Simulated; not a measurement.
The calculation used DFT PBE, scalar-relativistic, plane waves, PAW. All cells share a 420 eV cutoff and Γ-centred k meshes spaced at most about 0.3 Å⁻¹ (about 0.25 or finer for metals, 2π included). No spin polarisation in the final relaxations.

These are static total energies at zero pressure. All come from trial cells, and lower structures may exist.

Question: These unrelaxed guesses for Sc2AlP3 are each relaxed within their symmetry. Order them by the energy at which they end, lowest first.
A.

```
CELL_PARAMETERS angstrom
4.05101 0.00000 0.00000
-2.02551 3.50828 0.00000
0.00000 0.00000 7.57164
ATOMIC_POSITIONS crystal
Sc 0.66667 0.33333 0.23545
Sc 0.66667 0.33333 0.76455
Al 0.00000 0.00000 0.00000
P 0.00000 0.00000 0.50000
P 0.33333 0.66667 0.00000
P 0.33333 0.66667 0.50000
```

B.

```
CELL_PARAMETERS angstrom
2.50913 -5.30851 0.00000
2.50913 5.30851 0.00000
0.00000 0.00000 3.95143
ATOMIC_POSITIONS crystal
Sc 0.65497 0.34503 0.50000
Sc 0.34503 0.65497 0.50000
Al 0.00000 0.00000 0.00000
P 0.14539 0.85461 0.50000
P 0.85461 0.14539 0.50000
P 0.50000 0.50000 0.00000
```

C.

```
CELL_PARAMETERS angstrom
4.19111 0.00000 0.00000
0.00000 4.19111 0.00000
0.00000 0.00000 6.11231
ATOMIC_POSITIONS crystal
Sc 0.00000 0.50000 0.73025
Sc 0.50000 0.00000 0.26975
Al 0.00000 0.00000 0.00000
P 0.50000 0.50000 0.81423
P 0.50000 0.50000 0.18577
P 0.50000 0.50000 0.50000
```

D.

```
CELL_PARAMETERS angstrom
5.60795 0.00000 0.00000
-2.80397 4.85662 0.00000
0.00000 0.00000 3.91077
ATOMIC_POSITIONS crystal
Sc 0.33333 0.66667 0.00000
Sc 0.66667 0.33333 0.00000
Al 0.00000 0.00000 0.00000
P 0.50000 0.00000 0.50000
P 0.00000 0.50000 0.50000
P 0.50000 0.50000 0.50000
```

Answer: B (ends in Cmmm, 0 meV/atom), D (ends in P6/mmm, 0.31 eV/atom), A (ends in P-6m2, 0.34 eV/atom), C (ends in P-4m2, 0.48 eV/atom).

Cells relaxed within their symmetry can be saddle points. Some structure types and database cells were kept out of the candidates from the start, so a known form may be missing.

Run times: 4 of the runs behind this (PBE cell relaxation; inputs of 6 atoms) took 57 s to 2.3 min of wall time each, on one thread of Intel Xeon at 2.7 GHz. Launch command: `dft run input.yaml --threads 1 --pin off --max-ram 2560MiB --backend cpu --events-out ev --progress --plain --runs-dir out`. The hosts were shared, so the times are rough. The program was a development build.
